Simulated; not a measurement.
All numbers below come from DFT PBE, scalar-relativistic, plane waves, PAW. Settings: cutoff 420 eV, Γ-centred meshes spaced at most about 0.3 Å⁻¹, and about 0.25 Å⁻¹ or finer for metals (2π included), Gaussian smearing. No spin polarisation.

These are static total energies at zero pressure.

Two relaxed structures of Zr2BeMo3:

A.

```
Zr Be Mo
1.0
     4.45092    0.00000    0.00000
     0.00000    1.64285    6.92993
     0.00000   -1.64285    6.92993
Zr Be Mo
2 1 3
Cartesian
  2.2255 0.0000 4.5466
  0.0000 0.0000 2.3290
  2.2255 0.0000 8.9273
  0.0000 0.0000 6.9662
  2.2255 0.0000 0.1201
  0.0000 0.0000 11.7672
```

B.

```
Zr Be Mo
1.0
     3.20524    0.00000    0.00000
    -1.60262    2.77582    0.00000
     0.00000    0.00000   11.38423
Zr Be Mo
2 1 3
Direct
  0.33333 0.66667 0.68652
  0.66667 0.33333 0.31348
  0.00000 0.00000 0.00000
  0.33333 0.66667 0.11839
  0.66667 0.33333 0.88161
  0.00000 0.00000 0.50000
```

Question: Which form is favoured at zero pressure, and by what margin per atom?

Answer: A is lower, by 297 meV/atom. A has space group Amm2 (No. 38), 16.9 Å³/atom and no gap on its mesh; B has space group P-3m1 (No. 164), 16.9 Å³/atom and no gap. Counting all near atoms (those within 1.25 times the shortest distance at each site; a plus sign parts nearer from farther groups; a slash parts the counts of unlike sites), A has Zr 14, Be 2+8, Mo 2+6/12/10+4 and B has Zr 6+6, Be 6, Mo 3/6+6. Even the lower one lies +0.04 eV/atom against the reference forms of the elements (uncorrected), so neither is stable at this level. Origin: A, invented, then shaken at random and relaxed again; B, invented.

Cells relaxed within their symmetry can be saddle points.
